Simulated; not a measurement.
Trial structures of Ta2F: starts and ends

All numbers below come from an electronic-structure code, DFT PBE, scalar-relativistic, plane waves, PAW. All cells share a 420 eV cutoff and Γ-centred k meshes spaced at most about 0.3 Å⁻¹ (about 0.25 or finer for metals, 2π included). No spin polarisation in the final relaxations.

Each guess was relaxed in cell and atoms at zero pressure, within the symmetry of its start. Temperature and zero-point effects are left out. Coordination counts F atoms around Ta (those within 1.25 times the shortest such distance or 1.15 times the sum of covalent radii; the shortest distance is added where it is long for a bond).

```csv
guess,made from,start group,V start (Å³/atom),end group,V end (Å³/atom),coordination at the end,gap on mesh (eV),E over the lowest end (meV/atom)
1,Ho2C type,R-3m,16.2,R-3m (anti-cadmium chloride),16.3,Ta 3,0,118
2,TeSe2 type,C2,15.4,C2/m,16.6,Ta 2,0,0
3,TbB2 type,P6/mmm,13.2,P6/mmm,17.5,Ta 6 from 3.1 Å,0,1096
4,random cell,Cmmm,15.2,Cmmm,17.1,Ta 1,0,242
5,FeBr2 type,P-3m1,14.4,?,?,?,?,?
6,SiO2 type,P4_2/mnm,12.2,P4_2/mnm (anti-rutile),15.6,Ta 3,0,709
7,random cell,P4mm,18.4,P4/mmm,17.7,Ta 1,0,354
```

Guess 5 as it starts:

```cif
data_structure
_symmetry_space_group_name_H-M 'P-3m1'
_symmetry_Int_Tables_number 164
_cell_length_a 3.1168
_cell_length_b 3.1168
_cell_length_c 5.1420
_cell_angle_alpha 90.000
_cell_angle_beta 90.000
_cell_angle_gamma 120.000
_cell_volume 43.26
loop_
_atom_site_label
_atom_site_type_symbol
_atom_site_symmetry_multiplicity
_atom_site_Wyckoff_symbol
_atom_site_fract_x
_atom_site_fract_y
_atom_site_fract_z
_atom_site_occupancy
Ta1 Ta 2 d 0.33333 0.66667 0.25000 1
F1 F 1 a 0.00000 0.00000 0.00000 1
```

**Question.** Fill in the missing row: what does this guess relax into, and where does it rank?

**Answer.** It ends in the anti-cadmium iodide type, space group P-3m1 (No. 164), with a = 3.201 Å, c = 5.779 Å, 17.1 Å³/atom and no gap. It lies 223 meV/atom over the lowest end, above guess 1 and below guess 4. Counting F atoms around Ta, this end has Ta 3 from 2.7 Å and the lowest (guess 2) has Ta 2.

```cif
data_structure
_symmetry_space_group_name_H-M 'P-3m1'
_symmetry_Int_Tables_number 164
_cell_length_a 3.2015
_cell_length_b 3.2015
_cell_length_c 5.7793
_cell_angle_alpha 90.000
_cell_angle_beta 90.000
_cell_angle_gamma 120.000
_cell_volume 51.30
loop_
_atom_site_label
_atom_site_type_symbol
_atom_site_symmetry_multiplicity
_atom_site_Wyckoff_symbol
_atom_site_fract_x
_atom_site_fract_y
_atom_site_fract_z
_atom_site_occupancy
Ta1 Ta 2 d 0.33333 0.66667 0.33791 1
F1 F 1 a 0.00000 0.00000 0.00000 1
```

Formation energies are uncorrected and refer to the elements' standard structures at the same level (F₂ as a molecule).

**Question.** Is the lowest end bound against the elements?

**Answer.** Yes: its formation energy is −0.56 eV/atom. It lies below the elements, which doesn't yet make it stable against other compounds or structures.

Spin–orbit coupling, which can matter for Ta, is left out. In C2/m, R-3m, P-3m1, Cmmm, P4/mmm and others an odd number of electrons in the primitive cell allows no gap without spin; a larger cell or a magnetic state could open one. Cells relaxed within their symmetry can be saddle points. A lower structure may well exist outside this small set. Some structure types and database cells were kept out of the candidates from the start, so a known form may be missing.

Timing: 7 of the runs behind this (PBE cell relaxation; inputs of 3 to 6 atoms) took 37 s to 2.5 min of wall time each (median 75 s), on one thread of Intel Xeon Platinum 8488C (Sapphire Rapids). Launch command: `dft run input.yaml --threads 1 --pin off --max-ram 2560MiB --backend cpu --events-out ev --progress --plain --runs-dir out`. The hosts were shared with other jobs. The program was a development build.
